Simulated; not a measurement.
input.yaml

```yaml
crystal:
  lattice:
    - [3.143965875, 0.0, 0.0]
    - [-1.5719829375, 2.7227543164, 0.0]
    - [0.0, 0.0, 5.0894642161]
  atoms:
    - { symbol: Zr, position: [0.3333333333, 0.6666666667, 0.25] }
    - { symbol: Zr, position: [0.6666666667, 0.3333333333, 0.75] }
hamiltonian:
  xc: lda
  pseudopotentials:
    kind: paw
    paw:
      Zr: "pseudopotentials/Zr.paw"
basis:
  ecutwfc: 420
  fft_grid_basis: typed
kpoints:
  mp_grid: { grid: [19, 19, 10], shift: [0, 0, 0] }
magnetization:
  spin_polarized: false
scf:
  occupations: { method: fermi_dirac, width: 0.1 }
```

Terminal output

```
Warning: the record states the generating functional pbe (its physics header spells it `PBE`), which answers neither for hamiltonian.xc's functional nor for the lda family's — results may be inconsistent (PPs are generated against a specific XC)
Engine: dft, x86_64-unknown-linux-gnu
Pseudopotentials: kind: paw
Pseudopotential: Zr, paw, valence charge 12, recommended cutoff 420 eV (normal) 
Functional definition: SPW92
  exchange = slater_x
  correlation = pw_c
Crystal: 2 atoms, lattice volume = 43.567 Å³
Basis set: ecut = 420 eV, 845 PW (Γ)
Bands: 16, of which v1, the nominal top of the filled ones, is band 12 counted from 1 (11 counted from 0)
Symmetry: 24 space group operations
Space group: P63/mmc (ITA 194), of the structure as read, at distance tolerance 3.5e-5 Å
k-points: 240 of 3610
Non-local potential: Zr, projectors of the file, l = 0: 3, l = 1: 2, l = 2: 2, l = 3: 2
PAW form: soft (Blöchl's): semilocal exchange-correlation on the pseudo side does not see the compensation charge
PAW frozen core: Zr, regenerated for the run's functional, and the local potential with it (the file was generated under x = pbe(κ = 0.804, μ = 0.2195149727645171), c = pbe(β = 0.06672455060314922))
PAW one-centre angular grid: Zr, 590 points (default); XC on 64 Gauss nodes
Initial density: superposition of atomic densities (neutral atoms: chi_scale 0, normalization atom), corrected by the library's trained network
Initial wavefunctions: pseudopotential atomic-orbital guess
Functional: x = slater, c = lda
SCF iter   1: F=—  HF=-8154.962218 eV  |F-HF|=—  |Δ(HF+E_count)|=         —  Δρ=5.59e-3  dr2=3.96e-3  ethr=1.77e-3  ⟨swp⟩=4.8  Hψ=16355  notcnv=0
SCF iter   2: F=—  HF=-8154.961227 eV  |F-HF|=—  |Δ(HF+E_count)|=   9.91e-4  Δρ=3.19e-3  dr2=1.39e-3  ethr=1.65e-5  ⟨swp⟩=2.0  Hψ=7568  notcnv=0
SCF iter   3: F=—  HF=-8154.961304 eV  |F-HF|=—  |Δ(HF+E_count)|=   7.73e-5  Δρ=4.08e-4  dr2=3.21e-5  ethr=5.81e-6  ⟨swp⟩=2.4  Hψ=6629  notcnv=0
SCF iter   4: F=—  HF=-8154.961295 eV  |F-HF|=—  |Δ(HF+E_count)|=   9.38e-6  Δρ=9.04e-5  dr2=2.28e-6  ethr=1.34e-7  ⟨swp⟩=2.5  Hψ=6952  notcnv=0
SCF iter   5: F=—  HF=-8154.961295 eV  |F-HF|=—  |Δ(HF+E_count)|=   2.55e-7  Δρ=2.00e-5  dr2=1.46e-7  ethr=9.50e-9  ⟨swp⟩=1.0  Hψ=3840  notcnv=0
SCF iter   6: F=-8154.961295 eV  HF=-8154.961295 eV  |F-HF|=6.80e-9  |Δ(HF+E_count)|=   1.88e-8  Δρ=6.15e-6  dr2=9.44e-9  ethr=4.17e-10  ⟨swp⟩=2.0  Hψ=7632  notcnv=0
SCF 1 converged in 6 iterations: F = -8154.961295 eV  dr2 = 9.44e-9
SCF converged after 6 iterations
Free energy (F): -8154.961295 eV
Harris-Foulkes:  -8154.961295 eV  (|F-HF|=6.80e-9)
Internal energy: -8154.891856 eV  (E = F + TS)
E sigma→0 (E₀):  -8154.926575 eV
Entropy (-TS):   -0.069439 eV (-34.720 meV/atom)
Fermi energy:    14.803397 eV
--- Per-component energies (eV) ---
  E_band       = -170.471370
  E_kinetic    = 669.654231
  E_local      = -1201.069141  (includes V_loc(G=0)·N_el)
  E_nonlocal   = 170.292648
  E_hartree    = 370.428990
  E_xc         = -321.619741
  E_vxc        = -382.108537  (∫ρ·V_xc dr)
  E_paw        = -5699.009573  (= ΣΔE_a)
  E_vpaw       = -168.095610  (= ΣTr[D̂ρ^β])
  E_aug_tail   = 0.000047  (compensation charges beyond the density's cutoff)
  E_ewald      = -2144.310118
  E_core_change = 0.740802  (= ΣΔE_core)
  E_smearing   = -0.069439  (= −TS)
  E_closure    = -0.000000  (closes the sum)
  Σ components = -8154.961295   (vs F -8154.961295, Δ=0.00e0)
```

The run behind this (2 atoms in its input) took 10 s (wall time) on one thread (processor not recorded). The program was a development build.
